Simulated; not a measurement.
Charge transition levels of an As vacancy next to an As vacancy in zincblende InAs

Supercell of 62 atoms (a = 12.175 Å, b = 12.175 Å, c = 12.175 Å, α = 90.00°, β = 90.00°, γ = 90.00°), the single k point (¼, ¼, ¼) without its symmetry partners, the program with PAW and plane waves, without spin–orbit coupling. Each charge state was relaxed with PBEsol; where several starts ran, each row takes the lowest. The valence top and gap of the host come from its small cell on a dense mesh, with the band extrema sought between the mesh points, lined up by the mean potential. Energies hold the monopole and alignment terms (assumed dielectric constant 15.1) and put the Fermi level at the host's valence top.

PBEsol (host gap 0.00 eV):

```csv
charge,energy less that of q = +2 (eV),moment (μB),nearest atoms to the placed atom or the middle of the vacant sites (Å)
+2,0.000,0.0,"In 1.02, In 3.04, In 3.05, As 3.52"
+1*,0.248,1.0,"In 0.90, In 3.04, In 3.07, In 3.13"
0,0.276,0.0,"In 0.93, In 2.98, In 3.04, In 3.14"
```

Where do the PBEsol transition levels lie? A level (q/q′) is [E(q′) − E(q)]/(q − q′).

Among the charges computed, from the valence top: (+2/0) at 0.14 eV, above the gap.

* the charge sits partly or wholly in a band of the host, so this cell can't place a level with this state, and a match or miss with it says little.

A level within a few tenths of an eV of an edge may be shallow, or near the edge only because that functional's gap is too small. A cell of this size at one k point can't place a shallow carrier.

Each state relaxed from few starts and may have missed a lower structure; the structure can change with the charge, also beyond the atoms listed.

PBEsol closes or nearly closes the host's gap, so its charge states and levels have no sound basis.

The alignment term reaches 0.71 eV here, and the levels are uncertain by a good part of that.

By PBEsol the host's top filled band at this k point lies 0.18 eV below the valence top and its lowest empty band 0.91 eV above the conduction edge. A charge in those bands shifts the levels by as much, and the point-charge term doesn't apply to it.

A level outside the gap means that one of its two charge states isn't stable for a Fermi level in the gap, in this cell.

The clearest result is structural. In both +2 and neutral states, an In atom lies about 1 Å from the middle of the vacant pair, closer than the ideal lattice would place the In shared by two neighbouring As sites. This suggests that the shared In, having lost two As partners, moves into the open volume towards the other under-coordinated In atoms. Overlap of their s–p dangling orbitals would favour such In–In bonding. The modest difference between 1.02 Å in +2 and 0.93 Å in the neutral state is compatible with two more electrons entering a bonding combination, but doesn't establish it.

The vanishing host gap contradicts the known semiconducting character of InAs. The semilocal functional places the In s-derived conduction minimum too low relative to the As p-derived valence top. The (+2/0) position therefore can't show whether the pair is a deep donor or a source of free electrons. Nor do these energies show whether the two vacancies bind, which would require a comparison with isolated ones.

Wall times: PBEsol single point (5 runs), 0.9 to 25 s each on 7 to 8 threads, plus one NVIDIA GB300 GPU for 4 of the runs; PBEsol relaxation (3 runs, 62 atoms), 30 to 48 s each on one NVIDIA GB300 GPU, with 8 threads. They ran on 7 to 8 threads of Arm Neoverse V2 (where recorded), plus one NVIDIA GB300 GPU for 7 of the runs. Launch command of the longest: `dft run in.yaml --threads 8 --pin off --max-ram 118750MiB --runs-dir r --events-out ev --progress --plain --backend cuda --devices 0,`. Each time covers all that its run computed. Some machines were shared with other jobs. The program was a development build.
